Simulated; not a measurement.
Structures of RbTe$_{3}$: which is lowest?

Plane-wave DFT with scalar-relativistic PAW potentials, cutoff 420 eV, Γ-centred meshes chosen by cell and gap, Gaussian smearing with energies taken to zero width. Every cell was relaxed (cell and atoms) in a run of its own, within the symmetry of its start. Functional: PBE.

Relaxed structures (starts from databases or built by putting these elements on another compound's sites):
A. Fm-3m, 4 atoms in the computed cell, a = 8.161 Å; sites (symmetry × multiplicity) Rb m-3m × 4, Te -43m × 8 + m-3m × 4; start: built
B. P6_3/mmc, 8 atoms in the computed cell, a = 7.632 Å, c = 6.631 Å; sites (symmetry × multiplicity) Rb -6m2 × 2, Te mm2 × 6; start: built

Rank them by energy. Could pressure change the order?

```csv
structure,group,E − E(lowest) (meV/atom),V (Å³/atom),gap on mesh (eV)
B,P6_3/mmc,0.0,41.81,0.00
A,Fm-3m,155,33.97,0.00
```

B is lowest, 155 meV/atom under A. A is denser by 7.83 Å³/atom, so pressure favours it: ΔE/ΔV, with ΔE in eV and 1 eV/Å³ = 160.2 GPa, gives about 3.2 GPa for equal enthalpy if both cells were rigid, a rough figure since the two compress differently. Other structures may lie lower than all of these, and vibrations aren't counted.

Spin-orbit coupling is left out, which matters for the bands of heavy elements.

Time and hardware: of two timed runs behind this (PBE cell relaxation; inputs of 4 to 8 atoms), the shorter took 46 s of wall time and the longer 2.8 min, on one thread of Intel Xeon Platinum 8259CL (Skylake/Cascade Lake). The hosts were shared with other jobs. The program was a development build.
